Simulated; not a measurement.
The guess for Nb3WC4 was proposed by analogy with related compounds (I4/mmm, No. 139). Its size is a guess.

```
CELL_PARAMETERS angstrom
-2.32141 2.32141 4.64283
2.32141 -2.32141 4.64283
2.32141 2.32141 -4.64283
ATOMIC_POSITIONS crystal
Nb 0.75000 0.25000 0.50000
Nb 0.50000 0.50000 0.00000
Nb 0.25000 0.75000 0.50000
W 0.00000 0.00000 0.00000
C 0.50000 0.00000 0.50000
C 0.75000 0.75000 0.00000
C 0.25000 0.25000 0.00000
C 0.00000 0.50000 0.50000
```

The calculation used DFT PBE, scalar-relativistic, plane waves, PAW. Cutoff 420 eV, Gaussian smearing, Γ-centred meshes. Cell and atoms relax first on a coarse mesh, the cell is then made exact in the group found at 0.06 to 0.08 Å, and last on a converged mesh; the steps can't lower the symmetry of their start. No spin polarisation.

A guess keeps its type if space group and coordination stay and the shape of the cell changes little (axis ratios within about 15 %, angles within 6°); the volume may change.

Question: Will the relaxed cell still be of the starting type?

Answer: It keeps its type. The symmetry stays I4/mmm (No. 139). The volume per atom shrinks by 11.7 %, from 12.5 to 11.0 Å³. The shortest distance goes from 2.32 Å (Nb–C and W–C) to 2.21 Å (W–C). The ratio c/a of the conventional cell changes by a factor of 1.00. Counting neighbours within 15 % of an atom's shortest distance, the start has C 6, Nb 6, W 6 and the end C 6, Nb 6, W 6.

The last run used a 10×10×10 mesh for its 8-atom cell and Gaussian smearing of 0.10 eV. Spin–orbit coupling, which can matter for W, is left out. Symmetry constrained the relaxation, so the result can be a saddle point. Another cell of the same search, in P6_3/mmc, lies 22 meV/atom lower, so this cell isn't the stable form at this level.

Wall time of the runs, where recorded: PBE single point (8 atoms), 27 s; PBE cell relaxation (3 runs, 8 to 16 atoms), 25 s to 2.2 min each. They ran on one thread of Arm Neoverse V2. Launch command: `dft run input.yaml --threads 1 --pin off --max-ram 2560MiB --backend cpu --events-out ev --progress --plain --runs-dir out`. This isn't a like-for-like benchmark. The hosts were shared, so the times are rough. The program was a development build.
